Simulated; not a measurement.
# Relaxing SbAuSe3

The calculation used DFT PBE, scalar-relativistic, plane waves, PAW. Cutoff 420 eV, Γ-centred k mesh, Gaussian smearing, no spin polarisation in the final step.

A relaxed cell is given with its space group left out.

```yaml
crystal:
  lattice:
    - [4.92462, 0.00000, 0.00000]
    - [0.00000, 4.92462, 0.00000]
    - [0.00000, 0.00000, 5.66423]
  atoms:
    - { symbol: Sb, position: [0.00000, 0.00000, 0.14029] }
    - { symbol: Se, position: [0.50000, 0.50000, 0.99718] }
    - { symbol: Se, position: [0.00000, 0.50000, 0.39505] }
    - { symbol: Se, position: [0.50000, 0.00000, 0.39505] }
    - { symbol: Au, position: [0.50000, 0.50000, 0.53243] }
```

The zero of energy is the elements' standard structures at the same level; no fitted shifts are applied.

What space group does it have?

P4mm (No. 99). Conventional cell: a = 4.925 Å, c = 5.664 Å. Sb is coordinated by 4 Se at 2.85 Å; around Se on Wyckoff site b (1 atom of the primitive cell) lie 1 Au at 2.63 Å (next Au at 3.03 Å); around Se on Wyckoff site c (2 atoms of the primitive cell) lie 2 Au at 2.58 Å and 2 Sb at 2.85 Å (next Se at 3.34 Å); around Au lie 5 Se at 2.58–2.63 Å and 1 Se at 3.03 Å.

What is its formation energy per atom?

0.11 eV/atom.

Is it a metal?

Yes, bands cross the Fermi level on the 8×8×8 mesh.

The final run used a 8×8×8 mesh on its 5-atom cell and 0.10 eV smearing. The k mesh leaves about 4 meV/atom of noise in metals. Spin–orbit coupling is left out. The cell came from a trial start, so SbAuSe3 may not exist in this structure.

Cost: 3 runs of about 9.5 core-minutes in all, on Intel Xeon Platinum 8259CL (Skylake/Cascade Lake) (shared hosts).